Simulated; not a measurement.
A relaxed cell of Zn₃SnO₃ is given with its symmetry left out. The cell was found from a proposed guess, not taken from experiment.

These are results of an electronic-structure code, DFT PBE, scalar-relativistic, plane waves, PAW, not measurements. Cutoff 420 eV, Γ-centred mesh, Gaussian smearing, no spin polarisation.

```
Zn Sn O
1.0
     2.96654    0.00000    0.00000
     0.00000    2.96654    0.00000
     0.00000    0.00000   11.65725
Zn Sn O
3 1 3
Direct
  0.00000 0.00000 0.00000
  0.50000 0.50000 0.80953
  0.50000 0.50000 0.19047
  0.50000 0.50000 0.50000
  0.00000 0.00000 0.80748
  0.00000 0.00000 0.19252
  0.50000 0.50000 0.00000
```

Formation energies are uncorrected and refer to the elements' standard structures at the same level (O₂ as a molecule). The references include grey tin.

(1) Find its symmetry and describe it.

(2) What is its formation energy per atom?

(3) Is it a metal?

Answers

(1) P4/mmm (No. 123). Conventional cell: a = 2.967 Å, c = 11.657 Å. Zn on a site of symmetry 4/mmm is surrounded by 4 O at 2.10 Å and 2 O at 2.24 Å; Zn on a site of symmetry 4mm has 5 O at 2.10–2.22 Å; around Sn lie 4 Sn at 2.97 Å; O on a site of symmetry 4mm has 4 Zn at 2.10 Å and 1 Zn at 2.24 Å; 1 more site not described.

(2) −0.94 eV/atom.

(3) Yes, bands cross the Fermi level on the 10×10×4 mesh.

The last run used a 10×10×4 mesh (in the run's order of axes) for its 7-atom cell and Gaussian smearing of 0.10 eV. Weakly bound directions are ill-defined at this level, which has no dispersion term. Symmetry constrained the relaxation, so the result can be a saddle point. Another cell of the same search, in R3m, lies 191 meV/atom lower, so this cell isn't the stable form at this level.

Cost: 3 of the runs behind this (PBE cell relaxation; inputs of 7 atoms) took 91 s to 8.3 min of wall time each, on 1 to 4 threads of Intel Xeon at 2.5 GHz (Skylake/Cascade Lake). Launch command of the longest: `dft run input.yaml --threads 1 --pin off --max-ram 2560MiB --backend cpu --events-out ev --progress --plain --runs-dir out`. The hosts were shared, so the times are rough. The program was a development build.
